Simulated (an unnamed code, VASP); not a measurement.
**Cross-check of P between VASP and the unnamed code**

Wanted: the spread between two codes on one cell, functional and k mesh. The cell is taken from a series of runs on this material, whose earlier steps may have relaxed, scaled, displaced or heated it; both programs get it as it stands.

Program: the unnamed code. Level of theory: plane waves, with VASP 6.6.1 beside it; PBE. Results are calculated unless marked as measured.

## (1) The structure

The cell holds 4 atoms: 4 P. Cell: a = 3.257 Å, b = 3.257 Å, c = 34.900 Å, α = 90.0°, β = 90.0°, γ = 120.0°. Vacuum lies along c.

## (2) VASP: single point, PBE, pair 1

With cell and atoms fixed, the geometry can't cause a difference; cores, projectors, grids and the points listed under the comparison can.

Lines of VASP's logs that name or quote its potential files are left out.

INCAR reads:

```
SYSTEM = P
PREC = Accurate
ENCUT = 400
EDIFF = 1E-06
NELM = 120
ISMEAR = -1
SIGMA = 0.02
LREAL = .FALSE.
ALGO = Normal
GGA = PE
NBANDS = 16
LORBIT = 11
LWAVE = .FALSE.
LCHARG = .FALSE.
ISIF = 2
LDIPOL = .TRUE.
IDIPOL = 3
DIPOL = 0.5 0.5 0.5
LVHAR = .TRUE.
LASPH = .TRUE.
GGA_COMPAT = .FALSE.
EFERMI = MIDGAP
NELMDL = -8
```

POSCAR reads:

```
P
1.0
    3.2570351204      0.0000000000      0.0000000000
   -1.6285175602      2.8206751553      0.0000000000
    0.0000000000      0.0000000000     34.9000000000
P
4
Direct
    0.3333333334      0.6666666667      0.4520772583
    0.6666666667      0.3333333334      0.4164669855
    0.6666666667      0.3333333334      0.5835330145
    0.0000000000      0.0000000001      0.5479227417
```

KPOINTS reads:

```
Automatic mesh
0
Gamma
6 6 1
0 0 0
```

The projector-augmented-wave data sets are P (PBE family, release 64).

Launch:

```sh
mpirun -np 1 vasp_std
```

Numbers of over 12 decimals in the logs are rounded to 6 here.

The program printed:

```text
[banner, memory and clock lines left out]
running    1 mpi-ranks, on    1 nodes
 distrk:  each k-point on    1 cores,    1 groups
 distr:  one band on    1 cores,    1 groups

 POSCAR found type information on POSCAR P
 POSCAR found :  1 types and       4 ions
 LDA part: xc-table for (Slater+PW92), standard interpolation
 POSCAR, INCAR and KPOINTS ok, starting setup
 FFT: planning ... GRIDC
 FFT: planning ... GRID_SOFT
 FFT: planning ... GRID
 WAVECAR not read
 entering main loop
       N       E                     dE             d eps       ncg     rms          rms(c)
DAV:   1     0.124693858249E+03    0.12469E+03   -0.56208E+03   224   0.715E+02
DAV:   2    -0.799363729946E+01   -0.13269E+03   -0.12479E+03   360   0.143E+02
DAV:   3    -0.212842009201E+02   -0.13291E+02   -0.13241E+02   320   0.576E+01
DAV:   4    -0.215415310927E+02   -0.25733E+00   -0.25678E+00   336   0.100E+01
DAV:   5    -0.215484712061E+02   -0.69401E-02   -0.69382E-02   352   0.148E+00
DAV:   6    -0.215485744819E+02   -0.10328E-03   -0.10327E-03   344   0.163E-01
DAV:   7    -0.215485786365E+02   -0.41546E-05   -0.41544E-05   360   0.285E-02
DAV:   8    -0.215485786926E+02   -0.56128E-07   -0.56180E-07   280   0.287E-03    0.101E+01
DAV:   9    -0.214075146265E+02    0.14106E+00   -0.87320E-02   288   0.157E+00    0.594E+00
DAV:  10    -0.213509427908E+02    0.56572E-01   -0.16644E-01   296   0.220E+00    0.323E-01
DAV:  11    -0.213516949432E+02   -0.75215E-03   -0.15987E-02   256   0.756E-01    0.161E-01
DAV:  12    -0.213517712944E+02   -0.76351E-04   -0.58369E-04   376   0.143E-01    0.118E-01
DAV:  13    -0.213518149762E+02   -0.43682E-04   -0.29900E-04   272   0.949E-02    0.765E-02
DAV:  14    -0.213518306732E+02   -0.15697E-04   -0.49687E-05   280   0.447E-02    0.193E-02
DAV:  15    -0.213518441959E+02   -0.13523E-04   -0.16490E-06   248   0.787E-03    0.733E-03
DAV:  16    -0.213518965932E+02   -0.52397E-04   -0.20203E-05   256   0.193E-02    0.124E-02
DAV:  17    -0.213519068583E+02   -0.10265E-04   -0.81683E-07   248   0.467E-03    0.565E-03
DAV:  18    -0.213519402444E+02   -0.33386E-04   -0.42867E-06   248   0.696E-03    0.107E-02
DAV:  19    -0.213519475422E+02   -0.72979E-05   -0.92849E-07   248   0.329E-03    0.322E-03
DAV:  20    -0.213519498268E+02   -0.22846E-05   -0.37160E-08   184   0.101E-03    0.182E-03
DAV:  21    -0.213519574617E+02   -0.76349E-05   -0.17874E-07   200   0.149E-03    0.458E-04
DAV:  22    -0.213519603105E+02   -0.28488E-05   -0.29984E-08   200   0.710E-04    0.369E-04
DAV:  23    -0.213519622912E+02   -0.19808E-05   -0.54597E-08   192   0.569E-04    0.305E-04
DAV:  24    -0.213519627996E+02   -0.50835E-06   -0.47214E-09   184   0.234E-04
   1 F= -.21351963E+02 E0= -.21351963E+02  d E =-.668718E-14
```

OUTCAR, selected parts (step 2):

```text
ion  position               nearest neighbor table
   1  0.333  0.667  0.452-   2 2.25   2 2.25   2 2.25
   2  0.667  0.333  0.416-   1 2.25   1 2.25   1 2.25
   3  0.667  0.333  0.584-   4 2.25   4 2.25   4 2.25
   4  0.000  0.000  0.548-   3 2.25   3 2.25   3 2.25

  LATTYP: Found a hexagonal cell.
 ALAT       =     3.2570351204
 C/A-ratio  =    10.7152667103

 Subroutine GETGRP returns: Found 12 space group operations
 (whereof  6 operations were pure point group operations)

The static configuration has the point symmetry C_3v.
 The point group associated with its full space group is D_3d.

 Found      7 irreducible k-points:

   k-points           NKPTS =      7   k-points in BZ     NKDIM =      7   number of bands    NBANDS=     16

   dimension x,y,z NGX =    24 NGY =   24 NGZ =  240
   dimension x,y,z NGXF=    48 NGYF=   48 NGZF=  480

   ENCUT  =  400.0 eV  29.40 Ry    5.42 a.u.   5.31  5.31 56.91*2*pi/ulx,y,z

   NELECT =      20.0000    total number of electrons

 k-points in reciprocal lattice and weights: Automatic mesh
   0.00000000  0.00000000  0.00000000       0.028
   0.16666667  0.00000000  0.00000000       0.167
   0.33333333  0.00000000  0.00000000       0.167
   0.50000000  0.00000000  0.00000000       0.083
   0.16666667  0.16666667  0.00000000       0.167
   0.33333333  0.16666667  0.00000000       0.333
   0.33333333  0.33333333  0.00000000       0.056

 dipolmoment           0.000000      0.000000     -0.000000 electrons x Angstroem

 average (electrostatic) potential at core
       1 -91.5015       2 -91.5038       3 -91.5038       4 -91.5015

 E-fermi :  -2.3089

 k-point     1 :       0.0000    0.0000    0.0000
  band No.  band energies     occupation
    ...
      6      -3.5018      2.00000
      7      -3.5018      2.00000
      8      -3.4981      2.00000
      9      -3.4981      2.00000
     10      -3.0752      2.00000
     11       0.4812      0.00000
     12       0.4812      0.00000
     13       0.5312      0.00000
     14       0.5759      0.00000
     15       0.5759      0.00000
    ...

 k-point     2 :       0.1667    0.0000    0.0000
  band No.  band energies     occupation
    ...
      6      -5.9852      2.00000
      7      -4.3241      2.00000
      8      -4.2893      2.00000
      9      -4.2853      2.00000
     10      -2.9452      2.00000
     11      -0.4733      0.00000
     12      -0.4236      0.00000
     13       1.4282      0.00000
     14       1.5668      0.00000
     15       2.2543      0.00000
    ...

 k-point     3 :       0.3333    0.0000    0.0000
  band No.  band energies     occupation
    ...
      6      -7.3446      2.00000
      7      -5.3437      2.00000
      8      -5.3007      2.00000
      9      -4.0850      2.00000
     10      -3.4898      2.00000
     11      -1.6726      0.00000
     12      -1.2259      0.00000
     13       0.3215      0.00000
     14       1.1023      0.00000
     15       1.8581      0.00000
    ...

  Total        1.1244974      1.1244974      0.3388594      0.0000000      0.0000000      0.0000000
  in kB        5.6191173      5.6191173      1.6932817      0.0000000      0.0000000      0.0000000
  external PRESSURE =       4.3105054 kB  Pullay stress =       0.0000000 kB

  energy-cutoff  :      400.00
  volume of cell :      320.63
      direct lattice vectors                 reciprocal lattice vectors
     3.257035120  0.000000000  0.000000000     0.307027699  0.177262525  0.000000000
    -1.628517560  2.820675155  0.000000000     0.000000000  0.354525050  0.000000000
     0.000000000  0.000000000 34.900000000     0.000000000  0.000000000  0.028653295

 POSITION                                       TOTAL-FORCE (eV/Angst)
 -----------------------------------------------------------------------------------
      0.00000      1.88045     15.77750        -0.000000      0.000000     -0.192081
      1.62852      0.94023     14.53470        -0.000000      0.000000      0.050968
      1.62852      0.94023     20.36530         0.000000      0.000000     -0.050968
     -0.00000      0.00000     19.12250         0.000000      0.000000      0.192081
 -----------------------------------------------------------------------------------
    total drift:                               -0.000000     -0.000000      0.000000

  FREE ENERGIE OF THE ION-ELECTRON SYSTEM (eV)
  ---------------------------------------------------
  free  energy   TOTEN  =       -21.3519627996 eV

  energy  without entropy=      -21.3519627996  energy(sigma->0) =      -21.35196280

 vacuum level on the upper side and lower side of the slab         2.701         2.701

 total charge
# of ion       s       p       d       tot
------------------------------------------
    1        1.097   1.363   0.000   2.460
    2        1.094   1.364   0.000   2.458
    3        1.094   1.364   0.000   2.458
    4        1.097   1.363   0.000   2.460
--------------------------------------------------
tot          4.382   5.454   0.000   9.836

[... 3 further parts left out ...]
```

## (3) the unnamed code: single point, PBE, pair 1

The unnamed code runs on its PAW soft_1 files.

The same cell, functional, mesh and smearing now go to the unnamed code, which takes its cutoff from its data sets.

input.yaml reads:

```yaml
crystal:
  lattice:
    - [3.2570351204, 0.0, 0.0]
    - [-1.6285175602, 2.8206751553, 0.0]
    - [0.0, 0.0, 34.9]
  atoms:
    - { symbol: P, position: [0.3333333333, 0.6666666667, 0.4520772583] }
    - { symbol: P, position: [0.6666666667, 0.3333333333, 0.4164669855] }
    - { symbol: P, position: [0.6666666667, 0.3333333333, 0.5835330145] }
    - { symbol: P, position: [0.0, 0.0, 0.5479227417] }
  periodic: [true, true, false]
kpoints:
  mp_grid: { grid: [6, 6, 1] }
  band_path:
    path:
      - [0, 0, 0]
      - [0.5, 0, 0]
      - [0.3333333333333, 0.3333333333333, 0]
      - [0, 0, 0]
    npoints: 10
hamiltonian:
  xc: pbe
  pseudopotentials: { kind: paw, paw: { folder: soft_1 } }
scf:
  occupations: { method: fermi_dirac, width: 0.02 }
  n_extra_bands: 5
output:
  eigenvalues: true
  forces: true
  stress: true
  write_density: true
  write_potential: true
  elf: true
  volumetric_format: npy
```

Launch:

```sh
dft run input.yaml --threads 3 --pin off --max-ram 92160MiB --backend cuda --events-out ev --progress --plain --runs-dir out --devices 1 --max-vram 13GiB
```

The program printed:

```text
scf.n_extra_bands = 5 over 10 filled bands (N_el = 20.0): the run solves 15 bands
GPUs: using 1 of 1 available (devices: 1).
Engine: dft, x86_64-unknown-linux-gnu
Pseudopotentials: kind: paw
Pseudopotential: P, paw, valence charge 5, recommended cutoff 420 eV (normal), soft_1/P.paw
Functional definition: PBE
  parameter kappa = 0.804
  parameter beta = 0.066725
  exchange = pbe_x(kappa = kappa, mu = beta*pi^2/3)
  correlation = pbe_c(beta = beta)
device memory: the entry about to start is reckoned to put 2.9 GiB on a device that reports 40.0 GiB free (of which the cap on the GPU budget leaves the run 13.0 GiB)
GPU FFT provider: cuFFT
GPU libraries: cuBLAS 13.8.2, cuFFT 12.4.0, cuSOLVER 12.3.4
Crystal: 4 atoms, lattice volume = 320.628 Å³
Basis set: ecut = 420 eV, 6381 PW (Γ), exchange–correlation on 48×48×480 points (8 copies of the dense FFT grid, shifted against one another)
Bands: 15, of which v1, the nominal top of the filled ones, is band 10 counted from 1 (9 counted from 0)
Symmetry: 12 space group operations
Space group: P-3m1 (ITA 164), of the structure as read, at distance tolerance 6.8e-5 Å
k-points: 7 of 36
Non-local potential: P, projectors of the file, l = 0: 2, l = 1: 2, l = 2: 1
PAW form: soft (Blöchl's): semilocal exchange-correlation on the pseudo side does not see the compensation charge
PAW one-centre angular grid: P, 110 points (default); XC on 64 Gauss nodes
Initial density: superposition of atomic densities (neutral atoms: chi_scale 0, normalization atom)
Initial wavefunctions: pseudopotential atomic-orbital guess
GPU buffer pool allocated for 138240 grid points (all kernels)
GPU transforms: local potential and band sums: pruned to the plane-wave sphere, on 24×24×240
Functional: x = pbe(κ = 0.804, μ = 0.219515), c = pbe(β = 0.066725)
SCF iter   1: F=—  HF=-3022.735599 eV  |F-HF|=—  |Δ(HF+E_count)|=         —  Δρ=1.91e-2  dr2=8.79e-1  ethr=3.10e-3  ⟨swp⟩=16.0  Hψ=1329  notcnv=0
preconditioner: auto → Resta (q_TF=auto, 1.718 Å⁻¹)  ε∞=2.0  [insulator: Δε(μ)=1.268 eV  Ē_g=9.244 eV  σ=0.020 eV  W_gap=1.00  n_scr=18 (ndim 8)  ℏωp=9.3 eV  f_vac=0.699  D(μ)=0.00/eV (n_scr^D=0)  ε∞_Penn≈2.0  vacuum switching on, ρ_ref=6.2e-3 e/Å³]
SCF iter   2: F=—  HF=-3022.564838 eV  |F-HF|=—  |Δ(HF+E_count)|=   1.71e-1  Δρ=9.85e-3  dr2=2.26e-1  ethr=3.10e-3  ⟨swp⟩=1.0  Hψ=161  notcnv=0  defer=2
SCF iter   3: F=—  HF=-3022.533676 eV  |F-HF|=—  |Δ(HF+E_count)|=   3.12e-2  Δρ=1.49e-3  dr2=3.09e-2  ethr=1.13e-3  ⟨swp⟩=3.7  Hψ=235  notcnv=0  defer=6
SCF iter   4: F=—  HF=-3022.529168 eV  |F-HF|=—  |Δ(HF+E_count)|=   4.51e-3  Δρ=8.43e-4  dr2=3.44e-3  ethr=1.55e-4  ⟨swp⟩=3.3  Hψ=210  notcnv=0  defer=6
SCF iter   5: F=—  HF=-3022.530547 eV  |F-HF|=—  |Δ(HF+E_count)|=   1.38e-3  Δρ=9.04e-4  dr2=4.59e-3  ethr=1.72e-5  ⟨swp⟩=3.9  Hψ=295  notcnv=0  defer=6
SCF iter   6: F=—  HF=-3022.529243 eV  |F-HF|=—  |Δ(HF+E_count)|=   1.30e-3  Δρ=4.81e-4  dr2=1.24e-3  ethr=1.72e-5  ⟨swp⟩=2.1  Hψ=157  notcnv=0  defer=6
SCF iter   7: F=—  HF=-3022.528764 eV  |F-HF|=—  |Δ(HF+E_count)|=   4.79e-4  Δρ=1.17e-4  dr2=7.79e-5  ethr=6.20e-6  ⟨swp⟩=3.0  Hψ=204  notcnv=0  defer=6
SCF iter   8: F=—  HF=-3022.528815 eV  |F-HF|=—  |Δ(HF+E_count)|=   5.13e-5  Δρ=2.15e-5  dr2=3.57e-6  ethr=3.90e-7  ⟨swp⟩=2.7  Hψ=229  notcnv=0  defer=6
SCF iter   9: F=—  HF=-3022.528815 eV  |F-HF|=—  |Δ(HF+E_count)|=   6.85e-7  Δρ=5.72e-6  dr2=2.14e-7  ethr=1.79e-8  ⟨swp⟩=3.6  Hψ=232  notcnv=0  defer=6
SCF iter  10: F=-3022.528814 eV  HF=-3022.528814 eV  |F-HF|=3.79e-8  |Δ(HF+E_count)|=   5.40e-8  Δρ=2.62e-6  dr2=4.85e-8  ethr=5.00e-10  ⟨swp⟩=24.9  Hψ=1319  notcnv=0
SCF 1 converged in 10 iterations: F = -3022.528814 eV  dr2 = 4.85e-8
  greatest PAW one-centre occupation: 0.816 electrons in one spin orbital (limit 2), on the P atom at site 3 (counted from 0), in its partial waves of l = 0
device memory: the entry about to start is reckoned to put 1.6 GiB on a device that reports 33.8 GiB free (of which the cap on the GPU budget leaves the run 13.0 GiB)
NSCF: frozen V_eff on 31 k-points, pencils in batches of 32, up to order 68
SCF converged after 10 iterations
Free energy (F): -3022.528814 eV
Harris-Foulkes:  -3022.528814 eV  (|F-HF|=3.79e-8)
Internal energy: -3022.528814 eV  (E = F + TS)
E sigma→0 (E₀):  -3022.528814 eV
Fermi energy:    -5.030250 eV
--- Per-component energies (eV) ---
  E_band       = -228.255309
  E_kinetic    = 272.164794
  E_local      = -23620.371997  (includes V_loc(G=0)·N_el)
  E_nonlocal   = 130.835768
  E_hartree    = 11630.792052
  E_xc         = -289.790293
  E_vxc        = -241.599890  (∫ρ·V_xc dr)
  E_paw        = -2232.699507  (= ΣΔE_a)
  E_vpaw       = -30.878868  (= ΣTr[D̂ρ^β])
  E_aug_tail   = -0.000001  (compensation charges beyond the density's cutoff)
  E_ewald      = 11086.540369
  E_smearing   = -0.000000  (= −TS)
  E_closure    = -0.000000  (closes the sum)
  Σ components = -3022.528814   (vs F -3022.528814, Δ=0.00e0)
--- Forces (eV/Å), atoms counted from 1 ---
  atom   1  P      0.00000000    -0.00000000    -0.09965915
  atom   2  P      0.00000000     0.00000000    -0.04008359
  atom   3  P      0.00000000    -0.00000000     0.04008359
  atom   4  P     -0.00000000     0.00000000     0.09965915
  max |Σ_I F_I| component: 1.39e-17 eV/Å
--- 2D stress c σ (N/m, compression-positive) ---
        2.241838       0.000000       0.000000
        0.000000       2.241838       0.000000
        0.000000       0.000000       0.000000
  P = ½ c Tr σ = 2.2418 N/m
--- Band table (eV; the first three rows and the last of 7) ---
  k-point 0: bands = [... 6 lower, -6.2425, -6.2388, -6.2388, -5.7799, -2.2557, -2.2557, -2.2480, -2.1652, ... 1 higher]
  k-point 1: bands = [... 6 lower, -7.0634, -7.0289, -6.9921, -5.6465, -3.2161, -3.1645, -1.3052 (-1.3052°), -1.1678, ... 1 higher]
  k-point 2: bands = [... 6 lower, -8.0827, -8.0398, -6.7847, -6.1886, -4.4141, -3.9723, -2.4184, -1.6336, ... 1 higher]
  k-point 6: bands = [... 6 lower, -8.0246, -7.9959, -7.9959, -7.8347, -4.0508, -4.0508, -1.3349, -0.6537, ... 1 higher]
  ° read free of the cell's end (the report's vacuum.weakly_bound_levels)
```

Elapsed: 5.4 s, on 1 × NVIDIA H100 80GB HBM3 (shared by up to 6 runs) with 3 threads of AMD EPYC 7R13 (Zen 3), shared host; peak memory 0.97 GiB.

In the SCF lines HF is the Harris–Foulkes energy and dr2 the Hartree energy of the density residual, in eV; the loop may stop once dr2 is under the threshold and the program's other checks hold. Hψ counts applications of the Hamiltonian.

## (4) Comparison

Known differences besides the potentials themselves: the unnamed code cuts the interaction across the vacuum, VASP repeats the sheet with a dipole correction (LDIPOL); the cutoff is 420 eV in the unnamed code and 400 eV in VASP. Total energies have different zeros and are not compared.

The two programs side by side:

| quantity | unnamed code | VASP | difference |
| --- | --- | --- | --- |
| gap on the k mesh (eV) | 1.232 | 1.273 | -0.040 |

Forces (eV/Å; atoms numbered as in POSCAR):

| atom | unnamed code x, y, z | VASP x, y, z |
| --- | --- | --- |
| P1 | 0.000, 0.000, -0.100 | 0.000, 0.000, -0.192 |
| P2 | 0.000, 0.000, -0.040 | 0.000, 0.000, 0.051 |
| P3 | 0.000, 0.000, 0.040 | 0.000, 0.000, -0.051 |
| P4 | 0.000, 0.000, 0.100 | 0.000, 0.000, 0.192 |

The forces differ by 53 meV/Å r.m.s., which is 65.3 % of the r.m.s. force of 0.081 eV/Å (both taken over all components). A gap on the mesh is an upper bound, since the band edges may lie between its points. Where the cell holds vacuum, a pressure given here is an average over it and none of the material.

## (5) VASP: single point, PBE, pair 2

With cell and atoms fixed, the geometry can't cause a difference; cores, projectors, grids and the points listed under the comparison can.

INCAR is that of step 2.

POSCAR reads:

```
P
1.0
    3.2551426215      0.0000000000      0.0000000000
   -1.6275713108      2.8190362032      0.0000000000
    0.0000000000      0.0000000000     34.4000000000
P
4
Direct
    0.3333333333      0.6666666667      0.4546438761
    0.6666666666      0.3333333334      0.4184564772
    0.3333333333      0.6666666667      0.5815435228
    0.6666666666      0.3333333334      0.5453561239
```

KPOINTS is that of step 2.

Launch:

```sh
mpirun -np 1 vasp_std
```

The program printed:

```text
[... set-up lines as in an earlier step ...]
 entering main loop
       N       E                     dE             d eps       ncg     rms          rms(c)
DAV:   1     0.126597152910E+03    0.12660E+03   -0.56357E+03   224   0.715E+02
DAV:   2    -0.780230014669E+01   -0.13440E+03   -0.12717E+03   352   0.149E+02
DAV:   3    -0.212595739176E+02   -0.13457E+02   -0.13402E+02   304   0.571E+01
DAV:   4    -0.215392890953E+02   -0.27972E+00   -0.27863E+00   336   0.103E+01
[...]
DAV:  22    -0.213485361113E+02   -0.27961E-05   -0.32142E-08   216   0.735E-04    0.287E-04
DAV:  23    -0.213485383617E+02   -0.22504E-05   -0.62241E-08   216   0.584E-04    0.369E-04
DAV:  24    -0.213485388752E+02   -0.51349E-06   -0.72595E-09   208   0.241E-04
   1 F= -.21348539E+02 E0= -.21348539E+02  d E =-.112909E-10
```

From OUTCAR (step 5):

```text
  Total        1.1147161      1.1147161      0.3898699     -0.0000000      0.0000000      0.0000000
  in kB        5.6577760      5.6577760      1.9787966     -0.0000000      0.0000000      0.0000000
  external PRESSURE =       4.4314495 kB  Pullay stress =       0.0000000 kB

 POSITION                                       TOTAL-FORCE (eV/Angst)
 -----------------------------------------------------------------------------------
     -0.00000      1.87936     15.63975        -0.000000     -0.000000     -0.202530
      1.62757      0.93968     14.39490        -0.000000      0.000000      0.042265
     -0.00000      1.87936     20.00510         0.000000      0.000000     -0.042265
      1.62757      0.93968     18.76025         0.000000      0.000000      0.202530
 -----------------------------------------------------------------------------------
    total drift:                                0.000000     -0.000000     -0.000000

  FREE ENERGIE OF THE ION-ELECTRON SYSTEM (eV)
  ---------------------------------------------------
  free  energy   TOTEN  =       -21.3485388752 eV

  energy  without entropy=      -21.3485388752  energy(sigma->0) =      -21.34853888

[... 1 part as in an earlier step ...]

[... 2 further parts left out ...]
[key lines of the parts left out:]
E-fermi :  -2.2716
```

(Part 1 of 2 ends here.)

[Lines on the potential files, build, host, timing and source positions are cut from VASP's logs without a mark.]

[Logs are printed without paths, hosts, clocks, repeated set-up lines and the standing remarks that a program may print on its own settings, such as how far it seeks lower states.]

[Hosts, paths, dates, database ids (printed as entryN), source tags and the programs' standing remarks are cut or masked in the printed files.]

[VASP runs that did not converge can be left out without a line of their own.]
